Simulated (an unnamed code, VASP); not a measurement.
## AlP: VASP beside the unnamed code

```
Al P
1.0
     3.92686    0.00000    0.00000
    -1.96343    3.40076    0.00000
     0.00000    0.00000   28.00000
Al P
1 1
Direct
  0.33333 0.66667 0.49997
  0.66667 0.33333 0.50003
```

The cell was built by a generator and needn't be a form met in nature.

Alike in both runs: functional PBE; dispersion D3(BJ); k mesh 9 × 9 × 1; occupations gaussian, width 0.02 eV; no spin polarisation.

The unnamed code relaxed the structure, and its values are those at the end. VASP's run is a single point on that final structure, the one shown.

|  | VASP | unnamed code |
| --- | --- | --- |
| version | VASP 6.6.1 | unnamed code |
| potentials or method | VASP PAW PBE potentials, release 64 (Al, P) | scalar-relativistic, plane waves, PAW |
| plane-wave cutoff (eV) | 520 | 420 |
| valence electrons in the cell | 8 | 8 |

```csv
,VASP,unnamed code,unnamed code less VASP
gap on the k mesh at the Fermi level (eV),2.39,2.38,-0.006
least direct gap on the mesh (eV),2.67,2.67,0.000
```

A hybrid or GW would open this gap; PBE tends to underestimate it.
